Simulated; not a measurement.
**What a trial cell of TlCl2 relaxes into**

Method: DFT PBE, scalar-relativistic, plane waves, PAW. Cutoff 420 eV, Γ-centred k mesh, Gaussian smearing, no spin polarisation in the final step.

The start puts TlCl2 on the sites of a reported TbCd2 cell (P6/mmm, No. 191), with Tl in place of Tb, Cl in place of Cd, at a guessed volume.

```yaml
crystal:
  lattice:
    - [5.32328, 0.00000, 0.00000]
    - [-2.66164, 4.61009, 0.00000]
    - [0.00000, 0.00000, 3.74420]
  atoms:
    - { symbol: Tl, position: [0.00000, 0.00000, 0.00000] }
    - { symbol: Cl, position: [0.33333, 0.66667, 0.50000] }
    - { symbol: Cl, position: [0.66667, 0.33333, 0.50000] }
```

Cell and atoms relax at zero pressure; the relaxation can't lower the symmetry of the start.

Formation energies are uncorrected and refer to the elements' standard structures at the same level (Cl₂ as a molecule).

(1) Which crystal results?

(2) What are its volume, energy, density and gap?

Answers

(1) It keeps P6/mmm (No. 191). Conventional cell: a = 5.031 Å, c = 4.092 Å. Tl has 12 Cl at 3.55 Å and 2 Tl at 4.09 Å; around Cl lie 3 Cl at 2.90 Å.

```cif
data_structure
_symmetry_space_group_name_H-M 'P6/mmm'
_symmetry_Int_Tables_number 191
_cell_length_a 5.0315
_cell_length_b 5.0315
_cell_length_c 4.0916
_cell_angle_alpha 90.000
_cell_angle_beta 90.000
_cell_angle_gamma 120.000
_cell_volume 89.70
loop_
_atom_site_label
_atom_site_type_symbol
_atom_site_symmetry_multiplicity
_atom_site_Wyckoff_symbol
_atom_site_fract_x
_atom_site_fract_y
_atom_site_fract_z
_atom_site_occupancy
Tl1 Tl 1 a 0.00000 0.00000 0.00000 1
Cl1 Cl 2 d 0.33333 0.66667 0.50000 1
```

(2) The volume per atom is 29.9 Å³, the density is 5.1 g/cm³ and the energy over the elements is -0.43 eV/atom. The gap on the 12×12×12 mesh is 0 eV (a metal).

The final run used a 12×12×12 mesh on its 3-atom cell and 0.10 eV smearing. The k mesh leaves about 4 meV/atom of noise in metals. Weakly bound directions are ill-defined at this level, which has no dispersion term. Spin–orbit coupling is left out. Symmetry constrained the relaxation, so the result can be a saddle point.

Cost: 2 runs of about 0.97 core-minutes in all, on Intel Xeon 6975P-C (Granite Rapids) (shared hosts).